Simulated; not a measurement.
One structure, 3 elements: OsC3, Si3Os, Ge3Os

Plane-wave DFT with scalar-relativistic PAW potentials, cutoff 420 eV, Γ-centred meshes chosen by cell and gap, Gaussian smearing with energies taken to zero width. Every cell was relaxed (cell and atoms) in a run of its own, within the symmetry of its start. Functional: PBE.

All members share space group Pm-3m and the same sites; only the element on one set of sites changes (C, Si, Ge). Members needn't be the stable form of their composition. Energies over the elements, where given, are against the elements' standard states in the same functional (H₂, N₂, O₂ and halogens uncorrected, Hg as a solid). The first member:

Space group Pm-3m (No. 221). a = 3.957 Å, b = 3.957 Å, c = 3.957 Å, α = 90.00°, β = 90.00°, γ = 90.00°
```tsv
atom	site	symmetry	x	y	z
Os	1a	m-3m	0.0000	0.0000	0.0000
C	3d	4/mm.m	0.5000	0.0000	0.0000
```

How do size, gap and binding change down the group?

```csv
compound,V (Å³/atom),a (Å),energy over elements (eV/atom)
OsC3,15.49,3.957,2.291
Si3Os,25.42,4.667,0.738
Ge3Os,28.28,4.837,0.603
```

Over the series the volume grows at each step down the group; all are metallic on the mesh; none is bound against its elements in this structure, and Ge comes closest.

Spin-orbit coupling is left out, which matters for the bands of heavy elements.

Time and hardware: 7 timed runs behind this (inputs of 2 to 4 atoms) took 1.4 to 38 s of wall time each (median 9.7 s), on one thread of various AMD EPYC, Arm Neoverse and Intel Xeon processors (where recorded). Launch command of the longest: `dft run input.yaml --threads 1 --pin off --max-ram 2560MiB --backend cpu --events-out ev --progress --plain --runs-dir out`. Some hosts were shared with other jobs. The program was a development build.
